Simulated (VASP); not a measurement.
# PbTe, ion-clamped dielectric tensor: which settings are enough?

PbTe, Fm-3m (no. 225), 2 atoms in the cell. PBE, ion-clamped dielectric tensor and Born charges; PAW potentials Pb_d, Te (PBE set). VASP 6.6.1.

Wanted: ion-clamped dielectric constant, mean within 1 %; Born charges within 0.02 e.

Geometry: relaxed with this functional.

POSCAR:
```
TePb
1.0
    0.0000000000      3.2847186059      3.2847186059
    3.2847186059      0.0000000000      3.2847186059
    3.2847186059      3.2847186059      0.0000000000
Pb Te
1 1
Direct
    0.0000000000      0.0000000000      0.0000000000
    0.5000000000      0.5000000000      0.5000000000
```

The series start from k mesh: 8x8x8; Plane-wave cutoff (eV): 310; Precision mode: Accurate; Projectors in real space: False. Each series keeps the choices made before it, and each single choice may use up half of a tolerance.

## k mesh

| k mesh | Ion-clamped dielectric constant, mean | Born charges, largest deviation (e) |
|---|---|---|
| 4x4x4 | 34.42 | 0.178 |
| 6x6x6 | 26.9 | 0.164 |
| 8x8x8 | 26.81 | 0.051 |
| 10x10x10 | 26.46 | 0.033 |
| 14x14x14 | 26.37 | 0.004 |
| 16x16x16 (reference) | 26.38 | 0.000 |

Chosen: 14x14x14, the loosest value from which every tighter one stays within half of the tolerance.

## Plane-wave cutoff (eV)

| Plane-wave cutoff (eV) | Ion-clamped dielectric constant, mean | Born charges, largest deviation (e) |
|---|---|---|
| 190 | 26.04 | 0.068 |
| 240 | 26.39 | 0.013 |
| 280 | 26.39 | 0.002 |
| 310 | 26.37 | 0.001 |
| 380 (reference) | 26.36 | 0.000 |

Chosen: 280.

## Precision mode

| Precision mode | Ion-clamped dielectric constant, mean | Born charges, largest deviation (e) |
|---|---|---|
| Accurate | 26.39 | 0.000 |
| Normal | 26.39 | 0.000 |
| Single | 26.39 | 0.001 |

Chosen: Normal; it ran faster than the first row here, though the host's load varied.

## Projectors in real space

| Projectors in real space | Ion-clamped dielectric constant, mean | Born charges, largest deviation (e) | Time (s) |
|---|---|---|---|
| False | 26.39 | 0.000 | 149 |
| Auto | 26.39 | 0.003 | 195 |

Chosen: False; no other choice that stays within half of the tolerance saves 30 % of the time.

## All choices together

| Input | Ion-clamped dielectric constant, mean | Born charges, largest deviation (e) | Time (s) |
|---|---|---|---|
| program defaults, k mesh 4x4x4 (naive) | 34.36 | 0.161 | 11 |
| chosen settings | 26.39 | 0.002 | 149 |
| reference settings throughout | 26.37 | 0.000 | 705 |

The tolerance is met.

## The input

INCAR:
```
SYSTEM = TePb
ALGO = Normal
EDIFF = 1E-8
ENCUT = 280
GGA = PE
ISMEAR = 0
KPAR = 2
LASPH = .TRUE.
LCHARG = .FALSE.
LEPSILON = .TRUE.
LREAL = .FALSE.
LWAVE = .FALSE.
NELM = 120
PREC = Normal
SIGMA = 0.02
```

KPOINTS:
```
Automatic mesh
0
Gamma
  14 14 14
  0 0 0
```

Commands:
```
cat potpaw_PBE.64/Pb_d/POTCAR potpaw_PBE.64/Te/POTCAR > POTCAR
mpirun -np 2 vasp_std > vasp.out
```

Limits: there is no spin-orbit coupling, which changes the gap and with it the response; the cell was relaxed beforehand at a higher cutoff and on a dense mesh; whether these settings would do for relaxing it wasn't tried.

The chosen input took VASP 6.6.1 149 s on 2 cores (Intel Xeon Platinum 8488C (Sapphire Rapids)), a shared host.

## An input that fails: band parallelism (NCORE) with linear response

VASP's message: VASP internal routines have requested a change of the k-point set. Unfortunately, this is only possible if NPAR=number of nodes. Please remove the tag NPAR from the INCAR file and restart the ….

Changes against the starting input:
```
- KPAR = 2
+ KPAR = 1
+ NCORE = 2
```
